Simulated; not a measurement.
**NbN: all-electron results**

```xyz
2
Lattice="0.0000 2.3821 2.3821 2.3821 0.0000 2.3821 2.3821 2.3821 0.0000" Properties=species:S:1:pos:R:3 pbc="T T T"
Nb    0.0000    0.0000    0.0000
N     1.1911    1.1911    1.1911
```

Atom numbers follow the list: Nb1, N2.

The cell was built from the zincblende type and relaxed in the same program, and has space group F-43m; it needn't be a known or the stable phase.

Methods: DFT, PBE, all-electron LAPW, scalar-relativistic; DFT, PBE, PAW with the program's default frozen-core files, scalar-relativistic.

For LAPW: a Γ-centred 15×15×15 k mesh, Fermi–Dirac smearing of 0.05 eV, basis error target 1 meV/atom, no spin polarisation. PAW takes a cutoff of 420 eV at this cell. The runs share mesh, smearing and spin set-up. Values come from LAPW unless marked.

```json
{
  "Band gap": "none: bands cross the Fermi level, a metal",
  "Density of states at the Fermi level (0.2 eV bin)": "1.32 states/eV per cell",
  "Löwdin charges (with 0.08 e of the cell spilling out of the atomic basis, so their sizes and signs hang on that basis)": "Nb1 0.71, N2 -0.63 e",
  "Bader charges (from the PAW run)": "Nb1 +1.64, N2 -1.64 e",
  "Volume per atom": "91.2 bohr³",
  "Pressure at this cell": "0.2 kbar"
}
```

Time and hardware: of two timed runs behind this (inputs of 2 atoms), the shorter needed 19 s of wall time and the longer 35 s, on one thread (processor not recorded). Launch command: `dft run input.yaml --threads 1 --pin off --max-ram 2048MiB --backend cpu --events-out ev --progress --plain --runs-dir out`. The program was a development build.
